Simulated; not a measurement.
TiFe: from a trial structure to a relaxed crystal

Theory: DFT PBE, scalar-relativistic, plane waves, PAW. Cutoff 420 eV, Γ-centred k mesh, Gaussian smearing, no spin polarisation in the final step.

The start puts TiFe on the zinc blende structure type (F-43m, No. 216), with Ti in place of Zn, Fe in place of S, at a guessed volume.

```yaml
crystal:
  lattice:
    - [0.00000, 2.40682, 2.40682]
    - [2.40682, 0.00000, 2.40682]
    - [2.40682, 2.40682, 0.00000]
  atoms:
    - { symbol: Ti, position: [0.00000, 0.00000, 0.00000] }
    - { symbol: Fe, position: [0.75000, 0.75000, 0.75000] }
```

Cell and atoms relax at zero pressure; the relaxation can't lower the symmetry of the start. After a coarse first stage the cell is made exact in the group found at 0.06 Å.

The zero of energy is the elements' standard structures at the same level; no fitted shifts are applied.

What does it relax into?

It keeps F-43m (No. 216). The result has the zinc blende structure. Conventional cell: a = 5.267 Å. Ti has 4 Fe at 2.28 Å; Fe is coordinated by 4 Ti at 2.28 Å.

```cif
data_structure
_symmetry_space_group_name_H-M 'F-43m'
_symmetry_Int_Tables_number 216
_cell_length_a 5.2666
_cell_length_b 5.2666
_cell_length_c 5.2666
_cell_angle_alpha 90.000
_cell_angle_beta 90.000
_cell_angle_gamma 90.000
_cell_volume 146.08
loop_
_atom_site_label
_atom_site_type_symbol
_atom_site_symmetry_multiplicity
_atom_site_Wyckoff_symbol
_atom_site_fract_x
_atom_site_fract_y
_atom_site_fract_z
_atom_site_occupancy
Ti1 Ti 4 a 0.00000 0.00000 0.00000 1
Fe1 Fe 4 c 0.25000 0.25000 0.25000 1
```

What are its volume, energy, density and gap?

The volume per atom is 18.26 Å³. The density is 4.72 g/cm³, the energy over the elements is 1.37 eV/atom and the gap on the 18×18×18 mesh is 0 eV (a metal).

The final run used a 18×18×18 mesh on its 2-atom cell and 0.10 eV smearing. For metals, differences of a few meV/atom aren't resolved. A structure relaxed within its symmetry needn't be a true minimum. The steps took of the order of 50 core-seconds in all.

Cost: 3 runs of about 0.91 core-minutes in all, on Arm Neoverse V2 (shared hosts).